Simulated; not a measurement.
Bulk crystal (LaB₆) after relaxation:

```
CELL_PARAMETERS angstrom
4.15475 0.00000 0.00000
0.00000 4.15475 0.00000
0.00000 0.00000 4.15475
ATOMIC_POSITIONS crystal
La 0.00000 0.00000 0.00000
B 0.19984 0.50000 0.50000
B 0.80016 0.50000 0.50000
B 0.50000 0.50000 0.19984
B 0.50000 0.50000 0.80016
B 0.50000 0.19984 0.50000
B 0.50000 0.80016 0.50000
```

Miller indices refer to the conventional cell of Pm-3m (No. 221), a = 4.155 Å, b = 4.155 Å, c = 4.155 Å, α = 90.00°, β = 90.00°, γ = 90.00°.

Consider the (110) slab of 11 planes, 10.0 Å thick with 15 Å of vacuum as cut; outer planes B (top) and B (bottom), all atoms relaxed.

The calculation used DFT PBE, scalar-relativistic, plane waves, PAW. Plane waves to 420 eV, a k mesh through Γ of 8×6×1 on the computed 25-atom cell and Gaussian smearing (0.10 eV); no spin polarisation. A dipole correction removes the field between periodic images along c.

The slab isn't stoichiometric (La3B22), so its surface energy depends on the chemical potentials; it is given with the excess atoms taken from the elements' standard states. The work function is left out: read from the slab's Fermi level and from the bulk's it differs by over 0.3 eV, so the slab is too thin for it.

(1) Predict the surface energy in the limit rich in the excess atoms' elements.

(2) The top two planes lie 1.174 Å apart in the bulk. How does relaxation change this?

Slabs this thin can still miss converged surface energies by a few hundredths of a J/m² and work functions by about a tenth of an eV. Other terminations of this plane can be more stable.

Spin-orbit coupling is left out, which matters for the bands of heavy elements.

Answers

(1) 2.43 J/m².

(2) The spacing becomes 0.908 Å (-22.6 %).

The top two spacings change in opposite senses (-22.6 and +1.7 %).

Wall times, where recorded: PBE cell relaxation (7 atoms), 3.5 s; PBE single point (2 runs, 7 to 25 atoms), 1.7 to 34 s each; PBE relaxation (25 atoms), 3.1 min. They ran on 4 threads of Arm Neoverse V2. Launch command: `dft run input.yaml --threads 4 --pin off --max-ram 10240MiB --backend cpu --events-out ev --progress --plain --runs-dir out`. Each time covers all that its run computed. The hosts were shared, and the program was a development build.
